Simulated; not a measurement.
Method: DFT PBE, scalar-relativistic, plane waves, PAW, and for the lanthanide a 4f-in-core norm-conserving potential. Settings: cutoff 690 eV, Γ-centred meshes spaced at most about 0.3 Å⁻¹, and about 0.25 Å⁻¹ or finer for metals (2π included), Gaussian smearing. No spin polarisation in the final relaxations.

All energies are static (0 K, no zero-point motion).

Two relaxed structures of TmO₄:

A.

```
CELL_PARAMETERS angstrom
-2.24404 2.24404 3.02501
2.24404 -2.24404 3.02501
2.24404 2.24404 -3.02501
ATOMIC_POSITIONS crystal
Tm 0.00000 0.00000 0.00000
O 0.50000 0.00000 0.50000
O 0.00000 0.50000 0.50000
O 0.39485 0.39485 0.00000
O 0.60515 0.60515 0.00000
```

B.

```
CELL_PARAMETERS angstrom
4.62737 0.00000 0.00000
0.00000 4.62737 0.00000
0.00000 0.00000 4.08352
ATOMIC_POSITIONS crystal
Tm 0.00000 0.00000 0.00000
O 0.14974 0.50000 0.00000
O 0.85026 0.50000 0.00000
O 0.50000 0.14974 0.00000
O 0.50000 0.85026 0.00000
```

Question: Which is lower in energy, and by how much?

Answer: A is lower, by 138 meV/atom. A has space group I4/mmm (No. 139), 12.2 Å³/atom and no gap on its mesh; B has space group P4/mmm (No. 123), 17.5 Å³/atom and no gap. Counting O atoms around Tm (those within 1.25 times the shortest such distance or 1.15 times the sum of covalent radii, 1.27 where that leaves under three), A has Tm 6 and B has Tm 8. A and B both hold O–O pairs. The denser one is the lower, and pressure would at first widen the difference. In A, Tm is surrounded by 4 O at 2.24 Å and 2 O at 2.39 Å; around O on a site of symmetry mmm lie 2 Tm at 2.24 Å and 4 O at 2.33 Å; around O on a site of symmetry 4mm lie 1 O at 1.27 Å, 4 O at 2.33 Å and 1 Tm at 2.39 Å. In B, Tm has 8 O at 2.42 Å; around O lie 1 O at 1.39 Å, 2 O at 2.29 Å and 2 Tm at 2.42 Å. Both come from invented guesses.

In I4/mmm, P4/mmm an odd number of valence electrons (the lanthanide is held trivalent, its 4f shell in the core) allows no gap without spin; another valence of the lanthanide, a larger cell or a magnetic state could open one. A magnetic state wasn't ruled out in cells without spin, among them I4/mmm, P4/mmm. Cells relaxed within their symmetry can be saddle points.

The lanthanide is trivalent by construction, without f bands, f moments or other valences.

Time and hardware: of two of the runs behind this (PBE cell relaxation; inputs of 5 atoms), the shorter took 1.9 min of wall time and the longer 2 min, on one thread of Intel Xeon at 2.7 GHz. Launch command: `dft run input.yaml --threads 1 --pin off --max-ram 2560MiB --backend cpu --events-out ev --progress --plain --runs-dir out`. The hosts were shared with other jobs. The program was a development build.
